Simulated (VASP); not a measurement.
# GeSe in VASP 6.6.1, single-point calculation

INCAR

```
LREAL = .FALSE.
ALGO = All
GGA = PE
PREC = Accurate
NBANDS = 14
ISIF = 2
SIGMA = 0.02
LWAVE = .FALSE.
IVDW = 20
ENCUT = 520
EDIFF = 1E-7
NSW = 0
LASPH = .TRUE.
ISMEAR = -1
IBRION = -1
NELM = 120
LCHARG = .FALSE.
```

KPOINTS

```
KPOINTS created by Atomic Simulation Environment
0
Gamma
8 8 8
0 0 0
```

POSCAR

```
Ge Se
 1.0000000000000000
     0.0000000000000000    2.8108905653999998    2.8952172824000000
     2.8108905653999998    0.0000000000000000    2.8952172824000000
     2.8108905653999998    2.8108905653999998    0.0000000000000000
 Ge  Se
   1   1
Cartesian
  0.0000000000000000  0.0000000000000000  0.0000000000000000
  2.8108905653999998  2.8108905653999998  2.8952172824000004
```

The recommended PBE PAW datasets give the neutral cell 20 valence electrons.

Command

```
mpirun -np 1 vasp_std
```

Problem. Predict the outcome of this run.

Solution. It converged. Results: gap between bands v and c on the k mesh 0.07 eV; least direct gap on the k mesh 0.07 eV; pressure -0.9 GPa. Band v is the last that the valence electrons fill when counted band by band, and c is the next.

OSZICAR

```
N       E                     dE             d eps       ncg     rms           ort
DAV:   1     0.118854389231E+03    0.11885E+03   -0.10056E+04   826   0.322E+03
DAV:   2     0.574587265461E+01   -0.11311E+03   -0.10998E+03   826   0.516E+02
DAV:   3    -0.818357313748E+01   -0.13929E+02   -0.13700E+02   826   0.115E+02
DAV:   4    -0.853428431663E+01   -0.35071E+00   -0.35060E+00   826   0.193E+01
DAV:   5    -0.853989584473E+01   -0.56115E-02   -0.56114E-02   826   0.297E+00
SDA:   6    -0.825092370839E+01    0.28897E+00   -0.56114E-02   826   0.698E+00   0.000E+00
CGA:   7    -0.839979740186E+01   -0.14887E+00   -0.14900E+00   826   0.180E+00  -0.489E-02
CGA:   8    -0.842654590932E+01   -0.26749E-01   -0.26714E-01   826   0.210E-01  -0.680E-05
CGA:   9    -0.843415800266E+01   -0.76121E-02   -0.76230E-02   826   0.394E-02  -0.645E-04
CGA:  10    -0.843529329701E+01   -0.11353E-02   -0.11352E-02   826   0.136E-02   0.123E-05
CGA:  11    -0.843556557383E+01   -0.27228E-03   -0.27249E-03   826   0.263E-03   0.107E-04
CGA:  12    -0.843563663955E+01   -0.71066E-04   -0.71012E-04   826   0.404E-04   0.108E-05
CGA:  13    -0.843564888930E+01   -0.12250E-04   -0.12293E-04   826   0.120E-04  -0.549E-06
CGA:  14    -0.843565139755E+01   -0.25083E-05   -0.25177E-05   826   0.211E-05   0.481E-06
CGA:  15    -0.843565211450E+01   -0.71695E-06   -0.72628E-06   826   0.624E-06  -0.901E-07
SDA:  16    -0.843565230374E+01   -0.18924E-06   -0.20600E-06   826   0.306E-06  -0.161E-06
CGA:  17    -0.843565234616E+01   -0.42422E-07   -0.49255E-07   826   0.410E-07   0.731E-07
   1 F= -.88997624E+01 E0= -.88996370E+01  d E =-.250774E-03
```

On sound settings PBE gives a gap of 0.07 eV on its mesh and a pressure of -0.3 GPa for the intended cell.

The VASP run behind this (2 atoms in its input) took 44 s on one MPI rank of Intel Xeon Platinum 8488C. The host was shared with other jobs, which can slow a run.
